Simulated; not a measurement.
## Calculated with an electronic-structure code: EuBPd₃, relaxation

Run with:

```bash
dft run input.yaml --threads 2 --pin off --max-ram 4096MiB --backend cpu --events-out ev --progress --plain --runs-dir out
```

input.yaml:

```yaml
crystal:
  lattice:
    - [4.173664, 0.001125, -0.001659]
    - [0.001125, 4.180378, -0.003595]
    - [-0.001659, -0.003595, 4.173479]
  atoms:
    - { symbol: Eu, position: [0.043811, 0.006706, 0.958421] }
    - { symbol: Pd, position: [0.991201, 0.558341, 0.499594] }
    - { symbol: Pd, position: [0.488401, 0.96743, 0.522616] }
    - { symbol: Pd, position: [0.478449, 0.500429, 0.038333] }
    - { symbol: B, position: [0.479374, 0.520496, 0.525822] }
kpoints:
  mp_grid: { grid: [4, 4, 4], shift: [0.0, 0.5, 0.0] }
magnetization:
  spin_polarized: true
scf:
  occupations: { method: fermi_dirac, width: 0.15 }
  lower_state_search: "off"
hamiltonian:
  pseudopotentials: { kind: paw }
  xc: pbe
basis:
  ecutwfc: 420
  fft_grid_basis: typed
relax:
  max_steps: 60
  cell: { p_target: 20.0 }
  f_tol: 0.03
output:
  forces: true
  stress: true
  eigenvalues: true
  populations: true
  elf: true
  write_potential: true
  volumetric_format: npy
  dos:
    e_range: [-12, 8]
    de: 0.05
    projected: { site_lists: { B: [B], Eu: [Eu], Pd: [Pd] } }
  write_density: true
  bader: false
checkpoint:
  read: saved_state
```

Origin of the cell: a strained cell with displaced atoms, so it need not be a known compound.

The saved state is a converged single point of the same cell, with its larger moments on Eu1 up.

Steps («new basis» is an SCF on plane waves selected anew at the same cell):

| step | ΔH (meV/atom) | max force component (eV/Å) | P (GPa) | volume (Å³) | SCF iterations | step was |
| --- | --- | --- | --- | --- | --- | --- |
| 1 | 0.0 | 4.415 | 30.36 | 72.82 | 9 | accepted |
| 2 | -180.8 | 2.198 | 21.61 | 73.67 | 16 | accepted |
| 3 | -219.6 | 0.596 | 23.00 | 72.66 | 12 | accepted |
| 4 | -224.9 | 0.067 | 18.87 | 74.02 | 14 | accepted |
| 5 | -225.6 | 0.022 | 19.97 | 73.63 | 11 | accepted |
| 6 | -225.9 | 0.033 | 20.22 | 73.54 | 7 | accepted |
| 7 | -226.3 | 0.034 | 20.00 | 73.61 | 9 | accepted |
| 8 | -228.4 | 0.257 | 20.14 | 73.49 | 12 | accepted |
| 9 | -223.7 | 0.245 | 22.28 | 72.85 | 12 | rejected |
| 10 | -229.9 | 0.258 | 20.01 | 73.51 | 19 | accepted |
| 11 | -239.1 | 0.281 | 19.35 | 73.54 | 11 | accepted |
| 12 | -249.4 | 0.439 | 19.66 | 73.03 | 13 | accepted |
| 13 | -257.3 | 0.611 | 20.52 | 72.74 | 10 | accepted |
| 14 | -231.7 | 1.124 | 25.51 | 71.71 | 13 | rejected |
| 15 | -277.9 | 0.366 | 20.35 | 72.70 | 17 | accepted |
| 16 | -285.2 | 0.317 | 20.14 | 72.79 | 10 | accepted |
| 17 | -287.1 | 0.027 | 20.16 | 72.78 | 9 | accepted |
| 18 | -287.2 | 0.025 | 19.92 | 72.86 | 9 | accepted |
| 19 | -287.2 | 0.008 | 20.06 | 72.81 | 9 | accepted |
| 20 | -287.2 | 0.006 | 19.97 | 72.84 | 7 | accepted |
| 21 | -289.7 | 0.008 | 20.34 | 72.84 | 12 | new basis |
| 22 | -289.9 | 0.019 | 19.91 | 72.98 | 7 | accepted |
| 23 | -290.0 | 0.010 | 20.02 | 72.94 | 6 | accepted |
| 24 | -290.0 | 0.008 | 20.00 | 72.94 | 7 | accepted |
| 25 | -290.0 | 0.008 | 20.00 | 72.94 | 8 | new basis |

The starting structure.

Space group P1 (No. 1); the run's cell has a = 4.174 Å, b = 4.180 Å, c = 4.173 Å, α = 90.10°, β = 90.05°, γ = 89.97°. Shortest distances: B–Pd 1.87 Å, Eu–Pd 2.60 Å, Pd–Pd 2.69 Å, B–Eu 3.27 Å.

The relaxed structure.

Space group Pmm2 (No. 25); the run's cell has a = 4.752 Å, b = 3.893 Å, c = 3.943 Å, α = 90.00°, β = 90.00°, γ = 90.00°. Shortest distances: B–Pd 2.04 Å, Pd–Pd 2.71 Å, Eu–Pd 2.83 Å, B–Eu 3.14 Å.

```xyz
5
Lattice="4.7522 -0.0001 0.0002 0.0001 3.8931 0.0000 -0.0001 0.0000 3.9428" Properties=species:S:1:pos:R:3 pbc="T T T"
Eu    0.2962    0.0416    3.9781
Pd    4.4945    1.9880    2.0069
Pd    2.6132    3.9346    2.0068
Pd    2.6036    1.9880    0.0354
B     1.7839    1.9881    2.0068
```

```
Enthalpy lowered by                                     : 290.0 meV/atom
Volume change                                           : 0.18 %
Final pressure                                          : 20.00 GPa
Relaxation steps listed                                 : 25
Site moments at the end (small spheres, which read low) : Eu1 +6.5 μB
Total moment                                            : 6.57 μB
```

Caveats: f shells without a U or exact exchange are poorly placed; no spin-orbit coupling, though heavy elements are present; the k mesh is coarse if the cell is a metal; the magnetic state was chosen at the start cell and may not be the lowest after relaxing.

Time: 6.6 min on 2 threads of Arm Neoverse V2 (shared host), peak memory 0.45 GiB, from a saved density.
